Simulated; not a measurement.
This BC₇ structure is the end of a relaxation. The cell was found from a proposed guess, not taken from experiment.

Computed with DFT PBE, scalar-relativistic, plane waves, PAW. Cutoff 420 eV, Γ-centred mesh, Gaussian smearing, no spin polarisation.

```cif
data_structure
_symmetry_space_group_name_H-M 'P 1'
_symmetry_Int_Tables_number 1
_cell_length_a 5.0465
_cell_length_b 5.0465
_cell_length_c 8.6307
_cell_angle_alpha 90.000
_cell_angle_beta 90.000
_cell_angle_gamma 120.000
_cell_volume 190.35
loop_
_atom_site_label
_atom_site_type_symbol
_atom_site_fract_x
_atom_site_fract_y
_atom_site_fract_z
_atom_site_occupancy
B1 B 0.33333 0.66667 0.00000 1
B2 B 0.66667 0.33333 0.00000 1
C1 C 0.83335 0.16665 0.50000 1
C2 C 0.66671 0.83335 0.50000 1
C3 C 0.33333 0.66667 0.50000 1
C4 C 0.83335 0.66671 0.50000 1
C5 C 0.16665 0.83335 0.50000 1
C6 C 0.66667 0.33333 0.50000 1
C7 C 0.33329 0.16665 0.50000 1
C8 C 0.16665 0.33329 0.50000 1
C9 C 0.84045 0.68089 0.00000 1
C10 C 0.68089 0.84045 0.00000 1
C11 C 0.84045 0.15955 0.00000 1
C12 C 0.15955 0.31911 0.00000 1
C13 C 0.31911 0.15955 0.00000 1
C14 C 0.15955 0.84045 0.00000 1
```

Energies over the elements count from the elements' standard structures at the same level, with no fitted energy shifts.

Q: Find its symmetry and describe it.

A: P6/mmm (No. 191). Conventional cell: a = 5.046 Å, c = 8.631 Å. B is surrounded by 3 C at 1.52 Å; C on a site of symmetry mm2 has 3 C at 1.46 Å; around C on a site of symmetry -6m2 lie 3 C at 1.46 Å; C on a second site of symmetry mm2 has 2 C at 1.39 Å and 1 B at 1.52 Å.

Q: How far does it lie from the elements in energy?

A: +0.13 eV/atom. It can't be a ground state, since the elements alone are lower.

Q: Is it a metal?

A: There is no gap on the 6×6×4 mesh, but valence and conduction bands overlap by only 0.02 eV, so at this level it is a semimetal.

The last run used a 6×6×4 mesh (in the run's order of axes) for its 16-atom cell and Gaussian smearing of 0.10 eV. Weakly bound directions are ill-defined at this level, which has no dispersion term. The zero gap may come from the functional, which often closes small gaps, or the cell may be a true semimetal. The reference form of C is held partly by dispersion forces, which this level lacks. A later test with randomly moved atoms came back to the same energy, though modes that don't fit the test's cell weren't probed.

Wall time of the runs with 16 atoms in the input, where recorded: PBE single point (2 runs), 22 s each; PBE cell relaxation (3 runs), 19 s to 3 min each. They ran on one thread of Arm Neoverse V2. Launch command: `dft run input.yaml --threads 1 --pin off --max-ram 2560MiB --backend cpu --events-out ev --progress --plain --runs-dir out`. Each time covers all that its run computed. The hosts were shared with other jobs. The program was a development build.
